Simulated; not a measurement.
A relaxation of cell and atoms of Al₄Sb₃P as one 8-atom ordering (Pm) on the wurtzite lattice with the program, at the level r2SCAN. It starts from the PBE minimum.

```yaml
crystal:
  lattice:
    - [7.0034601918, 0.0, -0.002715696]
    - [0.0, 4.2611640859, 0.0]
    - [-0.0028804185, 0.0, 7.3797927133]
  atoms:
    - { symbol: P, position: [-0.0039481436, 0.0, 0.330637266] }
    - { symbol: Sb, position: [0.002224678, 0.5, 0.8352150371] }
    - { symbol: Sb, position: [0.4984426273, 0.5, 0.1766492561] }
    - { symbol: Sb, position: [0.5048488227, 0.0, 0.6580768439] }
    - { symbol: Al, position: [0.3414542267, 0.0, 0.3334833575] }
    - { symbol: Al, position: [0.3840475414, 0.5, 0.8348320721] }
    - { symbol: Al, position: [0.8854593887, 0.5, 0.1882627157] }
    - { symbol: Al, position: [0.8874708589, 0.0, 0.6428434515] }
kpoints:
  mp_grid: { grid: [4, 6, 4] }
hamiltonian:
  xc: r2scan
scf:
  occupations: { method: fermi_dirac, width: 0.02 }
relax:
  f_tol: 0.005
  cell: {}
```

The trajectory has 6 recorded frames, each with fractional positions and then forces in eV/Å along x, y and z. Some frames, the last among them, repeat a geometry solved again on a basis re-selected at its cell; pressure is positive in compression.

Step 1: energy 0.0 meV/atom from step 1, largest force component 0.054 eV/Å, pressure -1.23 GPa; a = 7.003 Å, b = 4.261 Å, c = 7.380 Å, α = 90.00°, β = 90.04°, γ = 90.00°
```
P  0.9961 0.0000 0.3306     0.023   0.000   0.029
Sb 0.0022 0.5000 0.8352     0.025   0.000  -0.022
Sb 0.4984 0.5000 0.1766    -0.014   0.000  -0.019
Sb 0.5048 0.0000 0.6581    -0.009   0.000   0.016
Al 0.3415 0.0000 0.3335     0.054   0.000   0.006
Al 0.3840 0.5000 0.8348    -0.013   0.000  -0.007
Al 0.8855 0.5000 0.1883    -0.039   0.000  -0.044
Al 0.8875 0.0000 0.6428    -0.028   0.000   0.041
```

Step 2: energy -0.5 meV/atom from step 1, largest force component 0.181 eV/Å, pressure +0.96 GPa; a = 6.933 Å, b = 4.209 Å, c = 7.289 Å, α = 90.00°, β = 90.02°, γ = 90.00°
```
P  0.9967 0.0000 0.3311    -0.021   0.000  -0.014
Sb 0.0026 0.5000 0.8351    -0.023   0.000   0.015
Sb 0.4990 0.5000 0.1755    -0.001   0.000   0.015
Sb 0.5050 0.0000 0.6591    -0.001   0.000  -0.012
Al 0.3443 0.0000 0.3337    -0.166   0.000  -0.008
Al 0.3829 0.5000 0.8347     0.003   0.000   0.004
Al 0.8835 0.5000 0.1854     0.151   0.000   0.181
Al 0.8861 0.0000 0.6455     0.060   0.000  -0.181
```

Step 3: energy -2.2 meV/atom from step 1, largest force component 0.024 eV/Å, pressure -0.01 GPa; a = 6.964 Å, b = 4.228 Å, c = 7.329 Å, α = 90.00°, β = 90.02°, γ = 90.00°
```
P  0.9967 0.0000 0.3308     0.000   0.000   0.002
Sb 0.0016 0.5000 0.8352     0.013   0.000  -0.002
Sb 0.4995 0.5000 0.1761    -0.019   0.000   0.003
Sb 0.5046 0.0000 0.6584    -0.003   0.000  -0.002
Al 0.3423 0.0000 0.3333     0.021   0.000   0.008
Al 0.3827 0.5000 0.8350     0.012   0.000  -0.010
Al 0.8859 0.5000 0.1882    -0.018   0.000  -0.022
Al 0.8866 0.0000 0.6429    -0.005   0.000   0.024
```

Step 4: energy -2.3 meV/atom from step 1, largest force component 0.013 eV/Å, pressure -0.02 GPa; a = 6.964 Å, b = 4.229 Å, c = 7.329 Å, α = 90.00°, β = 90.05°, γ = 90.00°
```
P  0.9962 0.0000 0.3308     0.003   0.000   0.003
Sb 0.0026 0.5000 0.8353    -0.013   0.000  -0.004
Sb 0.4985 0.5000 0.1762     0.011   0.000  -0.007
Sb 0.5051 0.0000 0.6582    -0.002   0.000   0.007
Al 0.3420 0.0000 0.3336    -0.002   0.000  -0.008
Al 0.3836 0.5000 0.8346    -0.002   0.000   0.008
Al 0.8850 0.5000 0.1877     0.002   0.000   0.004
Al 0.8870 0.0000 0.6434     0.003   0.000  -0.003
```

Step 5: energy -2.3 meV/atom from step 1, largest force component 0.001 eV/Å, pressure 0.00 GPa; a = 6.963 Å, b = 4.229 Å, c = 7.328 Å, α = 90.00°, β = 90.03°, γ = 90.00°
```
P  0.9964 0.0000 0.3309     0.000   0.000   0.000
Sb 0.0022 0.5000 0.8353     0.000   0.000   0.000
Sb 0.4989 0.5000 0.1761     0.001   0.000   0.000
Sb 0.5049 0.0000 0.6583     0.000   0.000   0.000
Al 0.3422 0.0000 0.3335     0.000   0.000   0.000
Al 0.3833 0.5000 0.8347     0.000   0.000   0.000
Al 0.8853 0.5000 0.1879     0.000   0.000   0.000
Al 0.8868 0.0000 0.6433     0.000   0.000   0.000
```

Step 6: energy -2.2 meV/atom from step 1, largest force component 0.001 eV/Å, pressure 0.00 GPa; a = 6.963 Å, b = 4.229 Å, c = 7.328 Å, α = 90.00°, β = 90.03°, γ = 90.00°
```
P  0.9964 0.0000 0.3309     0.000   0.000   0.000
Sb 0.0022 0.5000 0.8353     0.000   0.000   0.000
Sb 0.4989 0.5000 0.1761     0.001   0.000   0.000
Sb 0.5049 0.0000 0.6583     0.000   0.000   0.000
Al 0.3422 0.0000 0.3335     0.000   0.000   0.000
Al 0.3833 0.5000 0.8347     0.000   0.000   0.000
Al 0.8853 0.5000 0.1879     0.000   0.000   0.000
Al 0.8868 0.0000 0.6433     0.000   0.000   0.000
```

In 5 steps the volume changed by -2.0 %; between the first SCF and the last, each on a basis chosen for its cell, the energy fell by 2.2 meV an atom. At the end: space group Pm (No. 6), monoclinic; conventional cell a = 6.963 Å, b = 4.229 Å, c = 7.328 Å, β = 90.0°, 26.97 Å³ an atom. P is surrounded by 4 Al at 2.41–2.48 Å; Sb is surrounded by 4 Al at 2.65–2.71 Å; Sb is surrounded by 4 Al at 2.63–2.69 Å; Sb is surrounded by 4 Al at 2.62–2.66 Å; Al is surrounded by 1 P at 2.41 Å and 3 Sb at 2.64 Å; Al is surrounded by 4 Sb at 2.62–2.65 Å; Al is surrounded by 2 P at 2.48 Å and 2 Sb at 2.69–2.71 Å; Al is surrounded by 1 P at 2.41 Å and 3 Sb at 2.66 Å.

Run as `dft run input.yaml --threads 4 --pin off --max-ram 6451MiB --backend cpu --events-out ev --progress --plain --runs-dir out`. Wall time 72 s on 4 threads of Arm Neoverse V2, on a shared host, load about 0.6 per core; peak host memory 1 GiB.

All values are calculated for a non-magnetic cell, which may be hypothetical.
